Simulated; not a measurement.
Computed with DFT PBE, scalar-relativistic, plane waves, PAW. Cutoff 420 eV, Γ-centred meshes of about 0.25 Å⁻¹ or finer for metals and 0.3 Å⁻¹ for insulators (2π included), Gaussian smearing. Collinear spin where magnetic atoms keep a moment.

All energies are static (0 K, no zero-point motion).

Compare these two cells of CsYb3Ta2W, each relaxed at this level.

A. (no moments)

```
Cs Yb Ta W
1.0
     3.12700    1.80537    5.47564
    -3.12700    1.80537    5.47564
     0.00000   -3.61075    5.47564
Cs Yb Ta W
1 3 2 1
Cartesian
  0.0000 0.0000 8.2135
  -1.5635 -0.9027 5.4756
  0.0000 1.8054 5.4756
  1.5635 -0.9027 5.4756
  0.0000 0.0000 2.4262
  0.0000 0.0000 14.0008
  0.0000 0.0000 0.0000
```

B. (ferromagnetic moments up to 1.0 μB)

```
Cs Yb Ta W
1.0
     5.12886    0.00000    0.00000
    -2.56443    4.44172    0.00000
     0.00000    0.00000    8.73830
Cs Yb Ta W
1 3 2 1
Direct
  0.00000 0.00000 0.50000
  0.33333 0.66667 0.82093
  0.33333 0.66667 0.17907
  0.66667 0.33333 0.50000
  0.00000 0.00000 0.00000
  0.66667 0.33333 0.00000
  0.33333 0.66667 0.50000
```

Question: Which is lower in energy, and by how much?

Answer: A is lower, by 147 meV/atom. A has space group R-3m (No. 166), 26.5 Å³/atom and no gap on its mesh; B has space group P-6m2 (No. 187), 28.4 Å³/atom and no gap. Counting all near atoms (those within 1.25 times the shortest distance at each site; a plus sign parts nearer from farther groups; a slash parts the counts of unlike sites), A has Cs 6+6, Yb 10, Ta 1, W 2 and B has Cs 6, Yb 6/1+7, Ta 3+6, W 8. Their magnetic states differ too. The denser one is the lower, and pressure would at first widen the difference. Even the lower one lies +1.30 eV/atom against the reference forms of the elements (uncorrected), so neither is stable at this level. In A, Cs has 6 Yb at 3.28 Å and 6 Ta at 3.62 Å; Yb has 2 W at 3.13 Å, 4 Yb at 3.13 Å, 2 Cs at 3.28 Å, 2 Ta at 3.54 Å and 4 Ta at 3.96 Å; Ta has 1 W at 2.43 Å, 3 Yb at 3.54 Å, 3 Cs at 3.62 Å, 3 Ta at 3.66 Å and 6 Yb at 3.96 Å; around W lie 2 Ta at 2.43 Å and 6 Yb at 3.13 Å. In B, Cs has 3 W at 2.96 Å, 3 Yb at 2.96 Å, 6 Yb at 4.08 Å, 2 Ta at 4.37 Å and 6 Cs at 5.13 Å; around Yb on a site of symmetry 3m lie 1 W at 2.80 Å, 1 Yb at 3.13 Å, 6 Ta at 3.35 Å, 3 Cs at 4.08 Å and 3 Yb at 4.08 Å; Ta on its first site has 3 Ta at 2.96 Å, 6 Yb at 3.35 Å and 2 Cs at 4.37 Å; around W lie 5 Yb at 2.80–2.96 Å and 3 Cs at 2.96 Å; 2 more sites not described. Both come from trial cells of a structure search, whose lowest cell (P4/mmm, 39.8 Å³/atom) lies 18 meV/atom below the lower of the two.

Spin–orbit coupling, which can matter for Ta and W, is left out. The 4f shell of Yb is treated without a Hubbard U. Another magnetic order may lie lower. Trial moments fell under 0.15 μB along the way in R-3m; another start might hold them. Cells relaxed within their symmetry can be saddle points. Some structure types and database cells were kept out of the candidates from the start, so a known form may be missing.

Wall times with 7 atoms in the input, where recorded: PBE single point, 50 s; PBE cell relaxation (3 runs), 4 to 11 min each. They ran on one thread of Intel Xeon Platinum 8259CL (Skylake/Cascade Lake). Launch command: `dft run input.yaml --threads 1 --pin off --max-ram 2560MiB --backend cpu --events-out ev --progress --plain --runs-dir out`. This isn't a like-for-like benchmark. The hosts were shared, and the program was a development build.
